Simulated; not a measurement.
# GaOs4: competing structures

Method: DFT PBE, scalar-relativistic, plane waves, PAW. Settings: cutoff 420 eV, Γ-centred meshes spaced at most about 0.3 Å⁻¹, and about 0.25 Å⁻¹ or finer for metals (2π included), Gaussian smearing. No spin polarisation.

The zero of energy is the elements' standard structures at the same level; no fitted shifts are applied.

All energies are static (0 K, no zero-point motion). Larger cells and other orderings weren't all tried, so the list isn't exhaustive. These runs have no spin–orbit coupling, which can matter for Os.

Invented guesses were relaxed alike, and ends that match in structure were merged. ΔE counts from the first row. Coordination counts all near atoms (those within 1.25 times the shortest distance at each site; a plus sign parts nearer from farther groups; a slash parts the counts of unlike sites).

| # | reached from | type and space group | atoms | Å³/atom | coordination | ΔE (meV/atom) | gap on mesh (eV) |
| --- | --- | --- | --- | --- | --- | --- | --- |
| 1 | a relaxed cell, shaken at random and relaxed again | Cmmm (No. 65) | 5 | 14.6 | Ga 10, Os 11/12 | 0 | 0.00 |
| 2 | random cell | Cmmm (No. 65) | 5 | 16.5 | Ga 8, Os 7+1/8+1 | 561 | 0.00 |
| 3 | random cell | P6/mmm (No. 191) | 5 | 17.5 | Ga 12, Os 4+3 | 582 | 0.00 |
| 4 | random cell | I4/mmm (No. 139) | 5 | 18.8 | Ga 12, Os 4+3 | 623 | 0.00 |
| 5 | random cell | R-3m (No. 166) | 10 | 15.7 | Ga 8, Os 7/2+6 | 668 | 0.00 |

The lowest: Space group Cmmm (No. 65), orthorhombic, a = 4.412 Å, b = 11.924 Å, c = 2.771 Å. Ga is surrounded by 8 Os at 2.60–2.66 Å and 2 Ga at 2.77 Å; around Os on its first site lie 2 Ga at 2.60 Å and 9 Os at 2.70–2.77 Å; around Os on its second site lie 10 Os at 2.63–2.77 Å and 2 Ga at 2.66 Å. Its energy over the elements is +0.15 eV/atom. It can't be a ground state, since the elements alone are lower. An observed structure of this formula, if there is one, may be missing.

```cif
data_structure
_symmetry_space_group_name_H-M 'Cmmm'
_symmetry_Int_Tables_number 65
_cell_length_a 4.4117
_cell_length_b 11.9238
_cell_length_c 2.7708
_cell_angle_alpha 90.000
_cell_angle_beta 90.000
_cell_angle_gamma 90.000
_cell_volume 145.76
loop_
_atom_site_label
_atom_site_type_symbol
_atom_site_symmetry_multiplicity
_atom_site_Wyckoff_symbol
_atom_site_fract_x
_atom_site_fract_y
_atom_site_fract_z
_atom_site_occupancy
Ga1 Ga 2 c 0.50000 0.00000 0.50000 1
Os1 Os 4 j 0.50000 0.38466 0.50000 1
Os2 Os 4 i 0.00000 0.30987 0.00000 1
```

The second: Space group Cmmm (No. 65), orthorhombic, a = 7.497 Å, b = 8.082 Å, c = 2.726 Å. Ga is surrounded by 6 Os at 2.49–2.60 Å and 2 Ga at 2.73 Å; around Os on a site of symmetry 2mm lie 6 Os at 2.57–2.73 Å, 2 Ga at 2.60 Å and 1 Os at 3.07 Å; Os on a site of symmetry m2m has 1 Ga at 2.49 Å, 6 Os at 2.57–2.73 Å and 1 Os at 3.09 Å. Counting all near atoms, the first has Ga 10, Os 11/12 and the second has Ga 8, Os 7+1/8+1. Cells relaxed within their symmetry can be saddle points. Some candidate types were left out of the draw beforehand, so a known form may be missing.
